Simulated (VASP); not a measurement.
Input of a VASP 6.6.1 run:

The input INCAR:

```
PREC = Accurate ; ENCUT = 520
EDIFF = 1E-6 ; ISMEAR = 0
SIGMA = 0.01 ; LREAL = F
LASPH = T ; NELM = 100
ALGO = Fast ; ISIF = 2
LWAVE = F ; LCHARG = T
GGA = PE ; LELF = T
LVHAR = T ; NBANDS = 15
```

KPOINTS

```
Automatic mesh
0
Gamma
  4 4 4
```

The input POSCAR:

```
RbCl
1.0
    0.0000000000      3.6876717036      3.6876717036
    3.6876717036      0.0000000000      3.6876717036
    3.6876717036      3.6876717036      0.0000000000
Rb Cl
1 1
Direct
    0.0000000000      0.0000000000      0.0000000000
    0.2500000000      0.2500000000      0.2500000000
```

Potentials or basis: VASP PAW PBE potentials, release 64 (Rb_sv, Cl).

The run is started by

```console
$ cat potpaw_PBE.64/Rb_sv/POTCAR potpaw_PBE.64/Cl/POTCAR > POTCAR
$ mpirun -np 1 vasp_std > vasp.out
```

Question: Predict the pressure.

Answer: 0.2 GPa.

Question: Predict the band gap on the k mesh.

Answer: 4.48 eV, indirect (least direct gap 4.61 eV).

A k mesh can miss the band edges. A hybrid or GW would open this gap; PBE tends to underestimate it.

Run time: the PBE single point behind this (2 atoms in its input) took 10 s (wall time) on one MPI rank of Intel Xeon 6975P-C (Granite Rapids). The host was shared, so the time is rough.
